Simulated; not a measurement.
CuF2:

```
Cu F
1.0
     5.18789    0.00000    0.00000
     0.00000    3.18028    0.00000
    -0.00255    0.00000    3.65801
Cu F
2 4
Direct
  0.00000 0.00000 0.00000
  0.50000 0.50000 0.00000
  0.68790 0.00000 0.28890
  0.18790 0.50000 0.28890
  0.31210 0.00000 0.71110
  0.81210 0.50000 0.71110
```

The cell comes from a database or a generator and needn't be the stable form of this composition.

The cell isn't the ideal one: another cell of the same crystal, with 6 atoms.

Base run:

| Item | Value |
| --- | --- |
| Program | unnamed code |
| Functional | PBEsol |
| Potentials or basis | built-in PAW |
| Cutoff | 420 eV (not typed: the program's choice for these potentials) |
| k mesh | 4 × 6 × 5 |
| Occupations | gaussian, width 0.05 eV |
| Spin | collinear spin, antiferromagnetic start |
| Starting moments | [0.6, -0.6, 0.0, 0.0, 0.0, 0.0] μB |
| Hubbard terms | Cu d U = 2 eV |

Its results: band gap on the k mesh 0.59 eV; pressure 2.4 GPa; net moment 0.00 μB per cell; site moments Cu +0.71, -0.71; F +0.03, -0.03 μB; largest force 1.750 eV/Å.

Q: The run is repeated on the same cell with these changes: hubbard terms from Cu d U = 2 eV to Cu d U = 8 eV. What comes out?

A: Band gap on the k mesh 2.59 eV; pressure 2.5 GPa; net moment 0.00 μB per cell; site moments Cu +0.80, -0.80; F +0.02, -0.02 μB; largest force 1.778 eV/Å.

Caveats: the magnetic or orbital state may not be the lowest; odd divisions of the mesh miss points on the zone boundary, where band edges often lie, so the gap on the mesh can be too wide; the PAW data sets come from PBE, with cores solved anew for the run's functional, which leaves a small shift of forces and pressure; forces of over 1 eV/Å show positions far from the minimum, so gaps and moduli don't describe the material at rest.

A k mesh can miss the band edges.

Timing: of two timed runs behind this (PBEsol+U single point; inputs of 6 atoms), the shorter took 6.5 s of wall time and the longer 37 s, on 2 threads of Arm Neoverse V2. Launch command: `dft run input.yaml --threads 2 --pin off --max-ram 5632MiB --backend cpu --events-out ev --progress --plain --runs-dir out`. The hosts were shared with other jobs. The program was a development build.
